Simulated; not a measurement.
TlCl (rocksalt), relaxed with r2SCAN in a plane-wave code. The symmetry is Fm-3m (No. 225, cubic); a = 6.433 Å in the conventional setting, 33.27 Å³ an atom. Around Tl lie 6 Cl at 3.22 Å; around Cl lie 6 Tl at 3.22 Å.

The axes x, y and z are those of this cell:
```
CELL_PARAMETERS angstrom
0.00000 3.21636 3.21636
3.21636 0.00000 3.21636
3.21636 3.21636 0.00000
ATOMIC_POSITIONS crystal
Tl 0.00000 0.00000 0.00000
Cl 0.50000 0.50000 0.50000
```

Unstrained: With PBE the gap is 2.408 eV and direct, at L. With r2SCAN the gap is 2.712 eV and direct, at L. HSE06 gives a direct gap of 3.158 eV at L. Meshes: PBE 8×8×8, r2SCAN 8×8×8, HSE06 6×6×6. Strains are changes of length per length, and xy shears are angles. After each strain the atoms were relaxed again with r2SCAN within the symmetry that the strain leaves, so tilts or polar shifts that break it weren't tested; points keep the names that they have in the unstrained zone. Spin-unpolarised throughout. Whether this structure exists isn't addressed.

**Question.** Estimate what uniaxial -1.06 % along [111], other directions held does to the gap.

**Answer.** PBE: the gap goes from 2.408 to 2.342 eV (-0.066 eV); it turns from direct (L) to indirect (L → L [(1/2, 1/2, 1/2)]); least and direct gap lie within 0.04 eV, so its kind isn't settled. r2SCAN: the gap goes from 2.712 to 2.641 eV (-0.071 eV); it turns from direct (L) to indirect (L → L [(1/2, 1/2, 1/2)]); least and direct gap lie within 0.04 eV, so its kind isn't settled. HSE06: the gap goes from 3.158 to 3.083 eV (-0.075 eV); it turns from direct (L) to indirect (L → L [(1/2, 1/2, 1/2)]); least and direct gap lie within 0.04 eV, so its kind isn't settled. The r2SCAN energy rises by 0.4 meV an atom.

**Question.** Estimate what xy shear, engineering strain (angle) +3.86 % does to the gap.

**Answer.** PBE: the gap goes from 2.408 to 2.336 eV (-0.072 eV); it turns from direct (L) to indirect (L → L [(0, 1/2, 0)]). r2SCAN: the gap goes from 2.712 to 2.635 eV (-0.077 eV); it turns from direct (L) to indirect (L → L [(0, 1/2, 0)]). HSE06: the gap goes from 3.158 to 3.081 eV (-0.077 eV); it turns from direct (L) to indirect (L → L [(0, 1/2, 0)]). The r2SCAN energy rises by 0.4 meV an atom.

**Question.** One strain changed the r2SCAN stress by xx +1.32, yy +1.32, zz +0.39 GPa (compression positive) and the gap by -0.150 eV (PBE), -0.158 eV (r2SCAN), -0.176 eV (HSE06). Which kind of strain was it, and roughly how large?

**Answer.** Biaxial -1.98 % in x and y, z held. The pattern of the stress gives the kind; the size needs the stiffness, so it is an estimate.

Spin-orbit coupling is left out; in compounds of Pb, Bi, Tl or Hg it can lower a gap by up to about 1 eV, split its edges or invert the bands.

The meshes of the hybrids are coarse, so their gaps aren't converged to the digits shown.

Wall time of the runs with 2 atoms in the input: PBE single point (4 runs), 0.91 to 6 s each; r2SCAN single point (4 runs), 2.4 to 15 s each; HSE06 single point (4 runs), 34 s to 5.2 min each. They ran on 2 to 4 threads of Arm Neoverse V2 (where recorded). Launch command of the longest: `dft run input.yaml --threads 2 --pin off --max-ram 2211MiB --backend cpu --events-out ev --progress --plain --runs-dir out`. Each time covers all that its run computed. Some hosts were shared, and the program was a development build.
